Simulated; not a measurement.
Theory: DFT PBE, scalar-relativistic, plane waves, PAW, and for the lanthanide a 4f-in-core norm-conserving potential. Settings: cutoff 690 eV, Γ-centred meshes spaced at most about 0.3 Å⁻¹, and about 0.25 Å⁻¹ or finer for metals (2π included), Gaussian smearing. No spin polarisation in the final relaxations.

All energies are static (0 K, no zero-point motion).

Two forms of HoTaGe₃ were relaxed alike.

A.

```yaml
crystal:
  lattice:
    - [4.85105, 0.00000, 0.00000]
    - [0.00000, 4.85105, 0.00000]
    - [0.00000, 0.00000, 5.10868]
  atoms:
    - { symbol: Ho, position: [0.00000, 0.00000, 0.84792] }
    - { symbol: Ta, position: [0.50000, 0.50000, 0.58026] }
    - { symbol: Ge, position: [0.50000, 0.50000, 0.06448] }
    - { symbol: Ge, position: [0.50000, 0.00000, 0.46266] }
    - { symbol: Ge, position: [0.00000, 0.50000, 0.46266] }
```

B.

```yaml
crystal:
  lattice:
    - [4.95537, 0.00000, 0.00000]
    - [0.00000, 4.95537, 0.00000]
    - [0.00000, 0.00000, 4.95537]
  atoms:
    - { symbol: Ho, position: [0.00000, 0.00000, 0.00000] }
    - { symbol: Ta, position: [0.50000, 0.50000, 0.50000] }
    - { symbol: Ge, position: [0.50000, 0.50000, 0.00000] }
    - { symbol: Ge, position: [0.00000, 0.50000, 0.50000] }
    - { symbol: Ge, position: [0.50000, 0.00000, 0.50000] }
```

Task: Which is lower in energy, and by how much?

Result: A is lower, by 95 meV/atom. A has space group P4mm (No. 99), 24.0 Å³/atom and no gap on its mesh; B has the cubic perovskite type, space group Pm-3m (No. 221), 24.3 Å³/atom and no gap. Counting Ge atoms around Ho and Ta (those within 1.25 times the shortest such distance or 1.15 times the sum of covalent radii, 1.27 where that leaves under three; a plus sign parts nearer from farther groups), A has Ho 4+4, Ta 6 and B has Ho 12, Ta 6. Both come from invented guesses.

Spin–orbit coupling, which can matter for Ta, is left out. Cells relaxed within their symmetry can be saddle points.

The lanthanide is trivalent by construction, without f bands, f moments or other valences.

Of two of the runs behind this (PBE cell relaxation; inputs of 5 atoms), the shorter took 1.7 min of wall time and the longer 8.2 min, on one thread of Arm Neoverse V1. Launch command: `dft run input.yaml --threads 1 --pin off --max-ram 2560MiB --backend cpu --events-out ev --progress --plain --runs-dir out`. The hosts were shared with other jobs. The program was a development build.
